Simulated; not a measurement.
All numbers below come from DFT PBE, scalar-relativistic, plane waves, PAW. All cells share a 420 eV cutoff and Γ-centred k meshes spaced about 0.3 Å⁻¹ or finer (0.25 for metals, 2π included). No spin polarisation.

Relaxed structures of Lu2ZrO4, with energies over the first row. Coordination counts O atoms around Lu and Zr (those within 1.25 times the shortest such distance or 1.15 times the sum of covalent radii; a plus sign parts nearer from farther groups; a slash parts the counts of unlike sites).

| # | form | sites | V (Å³/atom) | coordination | ΔE (meV/atom) |
| --- | --- | --- | --- | --- | --- |
| 1 | P-3m1 | Lu 2d; Zr 1a; O 2d, 2d | 14.6 | Lu 4+1, Zr 6 | 0 |
| 2 | Pmm2 | Lu 1a, 1d; Zr 1a; O 1a, 1b, 1c, 1b | 14.3 | Lu 5/4+4, Zr 3+2 | 114 |
| 3 | I4/mmm | Lu 4d; Zr 2a; O 4e, 4c | 13.4 | Lu 6, Zr 6 | 127 |

A further structure, relaxed alike:

```
Lu Zr O
1.0
     5.84424    0.00000    0.00000
     0.00000    9.78420    0.00000
     0.00000    0.00000    3.30106
Lu Zr O
4 2 8
Direct
  0.48661 0.82188 0.50000
  0.51340 0.17812 0.50000
  0.01340 0.32188 0.50000
  0.98660 0.67812 0.50000
  0.50000 0.50000 0.00000
  0.00000 0.00000 0.00000
  0.69111 0.69402 0.00000
  0.30889 0.30598 0.00000
  0.34532 0.60060 0.50000
  0.65468 0.39940 0.50000
  0.19111 0.80598 0.00000
  0.80889 0.19402 0.00000
  0.84532 0.89940 0.50000
  0.15468 0.10060 0.50000
```

Question: Where does it fall in the ranking, and at what energy?

Answer: It falls between rows 1 and 2, 56 meV/atom above row 1, with space group Pbam (No. 55) and 13.5 Å³/atom. Counting O atoms around Lu and Zr, this cell has Lu 6, Zr 6 and row 1 has Lu 4+1, Zr 6. Lu has 6 O at 2.23–2.39 Å, 5 Lu at 3.24–3.49 Å, 1 O at 3.35 Å, 6 Zr at 3.56–3.84 Å, 1 O at 3.82 Å and 4 O at 3.98–4.03 Å; around Zr lie 6 O at 2.12–2.20 Å, 2 Zr at 3.30 Å, 2 O at 3.50 Å and 12 Lu at 3.56–3.84 Å; O on its first site is surrounded by 1 Zr at 2.20 Å, 4 Lu at 2.39 Å and 4 O at 2.75–2.76 Å; around O on its second site lie 2 Zr at 2.12 Å, 2 Lu at 2.23–2.32 Å and 5 O at 2.67–2.76 Å.

The k mesh leaves some 4 meV/atom of noise in the energy of each metallic cell. Trial moments fell under 0.15 μB along the way in P-3m1, Pbam, Pmm2 and I4/mmm; another start might hold them. Row 1 has imaginary phonons (to 54i cm⁻¹ on its k mesh, which matters in a metal), so it may be a saddle point. A kick in its own cell came back all the same. Other cells relaxed within their symmetry can be saddle points.

Wall-clock times, where recorded: PBE single point (4 runs, 7 to 14 atoms), 20 s to 2.2 min each on one thread; PBE cell relaxation (4 runs, 7 to 14 atoms), 2 to 14 min each on one thread; PBE phonon run, 12 min on 3 threads. They ran on Arm Neoverse V2. Launch command of the longest: `dft run input.yaml --threads 1 --pin off --max-ram 2560MiB --backend cpu --events-out ev --progress --plain --runs-dir out`. Each time covers all that its run computed. The hosts were shared, and the program was a development build.
